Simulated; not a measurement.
A relaxed cell of ScNb2O3 is given with its symmetry left out. The cell was found from a structure generator's guess, not taken from experiment.

Level of theory: DFT PBE, scalar-relativistic, plane waves, PAW. Cutoff 420 eV, Γ-centred mesh, Gaussian smearing, no spin polarisation.

```cif
data_structure
_symmetry_space_group_name_H-M 'P 1'
_symmetry_Int_Tables_number 1
_cell_length_a 4.0122
_cell_length_b 4.0122
_cell_length_c 10.1518
_cell_angle_alpha 93.115
_cell_angle_beta 93.115
_cell_angle_gamma 78.535
_cell_volume 159.77
loop_
_atom_site_label
_atom_site_type_symbol
_atom_site_fract_x
_atom_site_fract_y
_atom_site_fract_z
_atom_site_occupancy
Sc1 Sc 0.57043 0.02254 0.00742 1
Sc2 Sc 0.02254 0.57043 0.50742 1
Nb1 Nb 0.88442 0.42096 0.78893 1
Nb2 Nb 0.42096 0.88442 0.28893 1
Nb3 Nb 0.47932 0.98091 0.67078 1
Nb4 Nb 0.98091 0.47932 0.17078 1
O1 O 0.34506 0.50747 0.70073 1
O2 O 0.50747 0.34506 0.20073 1
O3 O 0.73138 0.49867 0.97649 1
O4 O 0.93821 0.12085 0.60561 1
O5 O 0.12085 0.93821 0.10561 1
O6 O 0.49867 0.73138 0.47649 1
```

Formation energies are uncorrected and refer to the elements' standard structures at the same level (O₂ as a molecule).

Q: What space group does it have?

A: Cc (No. 9). Conventional cell: a = 6.212 Å, b = 5.079 Å, c = 10.152 Å, β = 94.0°. Sc is surrounded by 5 O at 2.08–2.34 Å, 7 Nb at 2.98–3.42 Å, 2 O at 3.49–3.53 Å, 1 Nb at 3.61 Å and 1 O at 3.73 Å; around Nb on its first site lie 1 O at 2.02 Å, 3 O at 2.16–2.26 Å, 3 Nb at 2.79–2.94 Å, 1 Sc at 3.05 Å, 2 Sc at 3.25–3.29 Å, 1 O at 3.50 Å, 1 Sc at 3.61 Å, 1 O at 3.62 Å and 1 O at 3.82 Å; Nb on its second site has 5 O at 2.08–2.21 Å, 3 Nb at 2.79–2.94 Å, 3 Sc at 2.98–3.17 Å and 1 Sc at 3.42 Å; O on its first site has 4 Nb at 2.08–2.26 Å and 1 Sc at 2.29 Å; 2 more sites not described.

Q: What is its formation energy per atom?

A: −2.05 eV/atom.

Q: Is it a metal?

A: Yes, bands cross the Fermi level on the 10×10×4 mesh.

The last run used a 10×10×4 mesh (in the run's order of axes) for its 12-atom cell and Gaussian smearing of 0.10 eV. This cell was reached by moving the atoms of another relaxed cell at random and relaxing again, last within the group found; it had no such test of its own. Another cell of ScNb2O3 relaxed alike, in P6_3/mcm, lies 24 meV/atom lower, so this cell isn't the stable form at this level.

Wall-clock times with 12 atoms in the input, where recorded: PBE single point (2 runs), 7.4 to 22 s each; PBE cell relaxation (4 runs), 14 s to 5.8 min each. They ran on one thread of AMD EPYC 9R45 (Zen 5). Launch command: `dft run input.yaml --threads 1 --pin off --max-ram 2560MiB --backend cpu --events-out ev --progress --plain --runs-dir out`. Each time covers all that its run computed. The hosts were shared, and the program was a development build.
